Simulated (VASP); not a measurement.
# C: surface energy

C, slab, 22 atoms in the cell. PBE; PAW potentials C (PBE set).

Crystal: C, Fd-3m; Vacuum (Å): 20; k-point spacing in the plane (1/Å): 0.2; Face: (1 1 0); Atomic planes: 11; Starting cell: bulk cell relaxed first with the same functional.

## Input

INCAR.step1:
```
ALGO = Normal
EDIFF = 1E-7
ENCUT = 725
GGA = PE
ISMEAR = 0
KPAR = 8
LASPH = True
LCHARG = False
LREAL = False
LWAVE = False
NELM = 120
PREC = Accurate
SIGMA = 0.02
```

INCAR.step2, as INCAR.step1 but for:
```
+ DIPOL = 0.5 0.5 0.5
+ IDIPOL = 3
+ LDIPOL = True
+ LVACPOTAV = True
+ LVHAR = True
```

KPOINTS.step1:
```
Automatic mesh
0
Gamma
  13 9 42
  0 0 0
```

KPOINTS.step2:
```
Automatic mesh
0
Gamma
  13 9 1
  0 0 0
```

POSCAR.step1:
```
C
1.0
    2.5254849872      0.0000000000      0.0000000000
    0.0000000000      3.5715751206      0.0000000000
    1.2627424937      1.7857875603      1.2627424937
C
2
Direct
    0.5000000000      0.7500000000      0.0000000000
    0.0000000000      0.0000000000      0.0000000000
```

POSCAR.step2:
```
C
1.0
    2.5254849872      0.0000000000      0.0000000000
    0.0000000000      3.5715751206      0.0000000000
    0.0000000000      0.0000000000     32.6274249366
C
22
Direct
    0.7500000000      0.0000000000      0.3064906293
    0.2500000000      0.2500000000      0.3064906293
    0.2500000000      0.5000000000      0.3451925034
    0.7500000000      0.7500000000      0.3451925034
    0.7500000000      0.0000000000      0.3838943776
    0.2500000000      0.2500000000      0.3838943776
    0.2500000001      0.5000000000      0.4225962517
    0.7500000001      0.7500000000      0.4225962517
    0.7500000001      0.0000000000      0.4612981259
    0.2500000001      0.2500000000      0.4612981259
    0.2500000001      0.5000000000      0.5000000000
    0.7500000001      0.7500000000      0.5000000000
    0.7500000001      0.0000000000      0.5387018741
    0.2500000001      0.2500000000      0.5387018741
    0.2500000001      0.5000000000      0.5774037483
    0.7500000001      0.7500000000      0.5774037483
    0.7500000002      0.0000000000      0.6161056224
    0.2500000002      0.2500000000      0.6161056224
    0.2500000002      0.5000000000      0.6548074966
    0.7500000002      0.7500000000      0.6548074966
    0.7500000002      0.0000000000      0.6935093707
    0.2500000002      0.2500000000      0.6935093707
```

Commands (each step's output is kept before the next begins):
```
cat potpaw_PBE.64/C/POTCAR > POTCAR
cp INCAR.step1 INCAR
cp KPOINTS.step1 KPOINTS
cp POSCAR.step1 POSCAR
mpirun -np 8 vasp_std > vasp.out
rm WAVECAR CHG
cp INCAR.step2 INCAR
cp KPOINTS.step2 KPOINTS
cp POSCAR.step2 POSCAR
mpirun -np 8 vasp_std > vasp.out
```

## Result

- Surface energy, atoms not relaxed (J/m²): 6.75
- Work function, upper and lower face (eV): 5.99, 5.99

Work function: 5.99 eV on both faces.

Limits: The face is cut as in the bulk; no reconstruction is tried; the atoms keep their starting positions, so the number serves for convergence, not as the relaxed result; band edges are those on the mesh, and even and odd meshes hold different points.

VASP 6.6.1 took 315 s on 8 cores (Intel Xeon Platinum 8259CL @ 2.50GHz (Skylake/Cascade Lake)), a shared host.
